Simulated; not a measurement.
Theory: DFT PBE, scalar-relativistic, plane waves, PAW. Settings: cutoff 420 eV, Γ-centred meshes spaced at most about 0.3 Å⁻¹, and about 0.25 Å⁻¹ or finer for metals (2π included), Gaussian smearing. No spin polarisation.

Energies over the elements count from the elements' standard structures at the same level (F₂, N₂ as molecules), with no fitted energy shifts.

These are static total energies at zero pressure. Only the structures computed here compete, so a lower one can exist.

A search for Lu2SiNF2 gave 4 distinct relaxed structures. Coordination counts F or N atoms around Lu and Si (for each partner element, those within 1.25 times its shortest distance or 1.15 times the sum of covalent radii, where it is the nearest in units of that sum or under 1.3; a plus sign parts groups by distance over the sum of covalent radii; the shortest distance is added where it exceeds 1.18 times the sum of covalent radii; a slash parts the counts of unlike sites). Cells relaxed within their symmetry can be saddle points.

Question: What is the best candidate for Lu2SiNF2?

Answer: The one with space group P4/nmm (No. 129), reached from: LiNi2O2F type (P4/nmm). It has a = 3.325 Å, c = 15.325 Å, 14.1 Å³/atom, no gap on the mesh. Lu on its first site is surrounded by 1 N at 2.11 Å, 5 F at 2.64–2.69 Å and 4 Si at 2.95 Å; around Si lie 1 N at 1.74 Å, 4 N at 2.37 Å and 4 Lu at 2.95 Å; around N lie 1 Si at 1.74 Å and 1 Lu at 2.11 Å; F on its first site is surrounded by 1 Lu at 2.26 Å, 4 Lu at 2.69 Å and 4 F at 2.70 Å; 2 more sites not described. Its energy over the elements is −1.59 eV/atom. Whether it is stable depends on the other phases of the system, which aren't compared here. An observed structure of this formula, if there is one, may be missing.

```
Lu Si N F
1.0
     3.32451    0.00000    0.00000
     0.00000    3.32451    0.00000
     0.00000    0.00000   15.32482
Lu Si N F
4 2 2 4
Cartesian
  0.0000 1.6623 10.4798
  1.6623 0.0000 14.0533
  0.0000 1.6623 1.2715
  1.6623 0.0000 4.8450
  0.0000 1.6623 6.6254
  1.6623 0.0000 8.6994
  1.6623 0.0000 6.9565
  0.0000 1.6623 8.3683
  1.6623 0.0000 11.7942
  0.0000 1.6623 13.1156
  1.6623 0.0000 2.2092
  0.0000 1.6623 3.5307
```

Question: How much higher is the P4mm structure with 22.5 Å³/atom and coordination Lu 4+2, Si 4+1 from 3.1 Å (reached from: LaYMn2Si2 type (P4mm))?

Answer: 0.50 eV/atom. It has no gap on its mesh.

Question: How much higher is the P4mm structure with 15.0 Å³/atom and coordination Lu 1/8, Si 4 from 2.4 Å (reached from: LaGdCl2O2 type (P4mm))?

Answer: 126 meV/atom. It has no gap on its mesh.
